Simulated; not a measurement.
# Structure optimisation: tantalum, dhcp

These are results of DFT, BLYP, plane waves (420 eV) with PAW, scalar-relativistic, not measurements. The PAW files were generated under PBE, with cores re-solved for the functional.

k-point mesh 12×12×4, Fermi-Dirac smearing 0.1 eV, no spin polarisation. Cell and atoms relax.

Starting structure:

```yaml
crystal:
  lattice:
    - [2.94513, 0.00000, 0.00000]
    - [-1.47256, 2.55056, 0.00000]
    - [0.00000, 0.00000, 9.61879]
  atoms:
    - { symbol: Ta, position: [0.00000, 0.00000, 0.00000] }
    - { symbol: Ta, position: [0.00000, 0.00000, 0.50000] }
    - { symbol: Ta, position: [0.33333, 0.66667, 0.25000] }
    - { symbol: Ta, position: [0.66667, 0.33333, 0.75000] }
```

What cell does the relaxation end in?

P6_3/mmc with a = 2.941 Å, c = 10.349 Å (c/a = 3.518); 19.38 Å³ per atom against 18.06 at the start (7.3 %).

How much energy does the relaxation gain?

68.8 meV per atom.

The BLYP relaxation behind this (4 atoms in its input) took 26 s (wall time) on 2 threads of Arm Neoverse V2. The host was shared, so the time is rough. The program was a development build.
